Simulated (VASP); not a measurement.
The system is Sr2TeO.

```
Sr Te O
1.0
     4.80454    0.00000    0.00000
     0.00000    4.80454    0.00000
     0.00000    0.00000    4.18305
Sr Te O
2 1 1
Direct
  0.50000 0.00000 0.00000
  0.00000 0.50000 0.00000
  0.50000 0.50000 0.50000
  0.00000 0.00000 0.00000
```

The cell was built by a generator and needn't be a form met in nature.

The cell isn't the ideal one: species swapped into the SrFeO2 type (P4/mmm, No. 123).

| Item | Value |
| --- | --- |
| Program | VASP 6.6.1 |
| Task | relaxation of cell and atoms |
| Functional | PBE |
| Potentials or basis | VASP PAW PBE potentials, release 64 (Sr_sv, Te, O) |
| Cutoff | 600 eV |
| k mesh | 4 × 4 × 4 |
| Occupations | gaussian, width 0.1 eV |
| Spin | no spin polarisation |

At the start: pressure 12.1 GPa; volume 24.14 Å³/atom.

Task: Where does the relaxation end?

Result: Over 6 steps the energy falls by 160.3 meV/atom and the volume is 29.25 Å³/atom (+21.2 %); space group P4/mmm (No. 123, to 0.05 Å).

Step by step:
```csv
step,energy change (eV),largest force (eV/Å),pressure (GPa),volume (Å³)
1,0.0000,0.0000,12.10,96.56
2,-0.5173,0.0000,-2.89,124.35
3,-0.6058,0.0000,0.13,115.17
4,-0.6058,0.0000,-0.03,115.56
5,-0.6327,0.0000,-0.04,116.27
6,-0.6411,0.0000,-0.03,116.99
```

Final structure:
```
CELL_PARAMETERS angstrom
5.04242 0.00000 0.00000
0.00000 5.04242 0.00000
0.00000 0.00000 4.60140
ATOMIC_POSITIONS crystal
Sr 0.50000 0.00000 0.00000
Sr 0.00000 0.50000 0.00000
Te 0.50000 0.50000 0.50000
O 0.00000 0.00000 0.00000
```

Caveat: the volume moved by over 15 % at a fixed basis, so the end points are rough.

Run time: the PBE cell relaxation behind this (4 atoms in its input) took 1.8 min of wall time on one MPI rank of Intel Xeon 6975P-C (Granite Rapids). Launch command: `mpirun -np 1 vasp_std > vasp.out`. The host was shared, so the time is rough.
